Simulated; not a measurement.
## B2O3: energy above lowest point and pressure against volume per atom

All results are calculated (development build). Equation of state of a cubic crystal from periodic Kohn-Sham density functional theory without spin; pressure corrected for the finite basis.

Cell of the first row (space group Pn-3m, No. 224):
```
cell vectors (Å)
   4.1033     0.0000     0.0000
   0.0000     4.1033     0.0000
   0.0000     0.0000     4.1033
atoms (fractions of the cell vectors)
B   0.25000  0.25000  0.25000
B   0.75000  0.75000  0.25000
B   0.75000  0.25000  0.75000
B   0.25000  0.75000  0.75000
O   0.50000  0.00000  0.00000
O   0.00000  0.50000  0.00000
O   0.00000  0.00000  0.50000
O   0.50000  0.50000  0.00000
O   0.50000  0.00000  0.50000
O   0.00000  0.50000  0.50000
```

Settings of every row: formula B2O3; structure type cubic X2O3; functional PBE; spin treatment none; k mesh 13x13x13; occupation method fermi-dirac; occupation width 0.061225619 eV; wave cutoff 700 eV; datasets soft-1 PAW; density cutoff ratio 4.

Limits: a cubic model structure, not a phase known at ambient conditions; modest k-mesh, values are not fully converged in k.

| row | volume per atom (Å³) | energy above lowest point (meV/atom) | pressure (GPa) |
| --- | --- | --- | --- |
| 1 | 6.909 | ? | ? |
| 2 | 7.053 | 2.07 | 4.811 |
| 3 | 7.197 | 0 | -0.111 |
| 4 | 7.341 | 2.13 | -4.546 |
| 5 | 7.484 | 8.04 | -8.542 |
| 6 | 7.628 | 17.35 | -12.141 |

Question: what energy above lowest point and pressure should row 1 give?

Worked fit of energy above lowest point. Take u = (V_r/V)^(2/3) − 1 with V_r = 7.341 Å³ an atom, which is twice the finite (Eulerian) strain; such expansions in the strain, on which the Birch-Murnaghan equation of state is built, carry the rest volume and the bulk modulus. The shown rows have u = 0.02704, 0.01329, 0, -0.01278, -0.02524. Least squares give energy above lowest point = 2.141 − 313.2 × u + 11479.5 × u² meV/atom; a straight line predicts inner rows, each left out in turn, worse (root mean square 3.6 against 0.024 meV/atom). The rows lie off it by 0.00, -0.01, -0.01, 0.02, -0.01. Its lowest point lies at u = 0.0136, or V = 7.193 Å³ an atom, and the curvature there gives the bulk modulus at fixed shape and fractions, B = (4/9)(1 + u)² E″(u)/V = 234 GPa. The withheld row has u = 0.04126, so the fit gives 2.141 − 313.2 × (0.04126) + 11479.5 × (0.04126)² = 8.76 meV/atom.

The calculation gave 8.8 meV/atom. The fit lies 0.04 meV/atom (0.23 % of the column's range) below it; its largest miss of a shown row is 0.02 meV/atom. This row lies beyond the range of the fit.

Worked fit of pressure. Take u = (V_r/V)^(2/3) − 1 with V_r = 7.341 Å³ an atom, which is twice the finite (Eulerian) strain; such expansions in the strain, on which the Birch-Murnaghan equation of state is built, carry the rest volume and the bulk modulus. The shown rows have u = 0.02704, 0.01329, 0, -0.01278, -0.02524. Least squares give pressure = −4.5525 + 322.74 × u + 870.96 × u² GPa; a straight line predicts inner rows, each left out in turn, worse (root mean square 0.28 against 0.0098 GPa). The rows lie off it by 0.000, -0.002, 0.006, -0.007, 0.003 (root mean square 0.0044 GPa). The pressure vanishes at u = 0.0136, or V = 7.194 Å³ an atom, and there the bulk modulus at fixed shape and fractions is B = −V dP/dV = (2/3)(1 + u) dP/du = 234 GPa. The withheld row has u = 0.04126, so the fit gives −4.5525 + 322.74 × (0.04126) + 870.96 × (0.04126)² = 10.246 GPa.

The calculation gave 10.27 GPa. The fit lies 0.024 GPa (0.11 % of the column's range) below it; its largest miss of a shown row is 0.007 GPa. This row lies beyond the range of the fit.
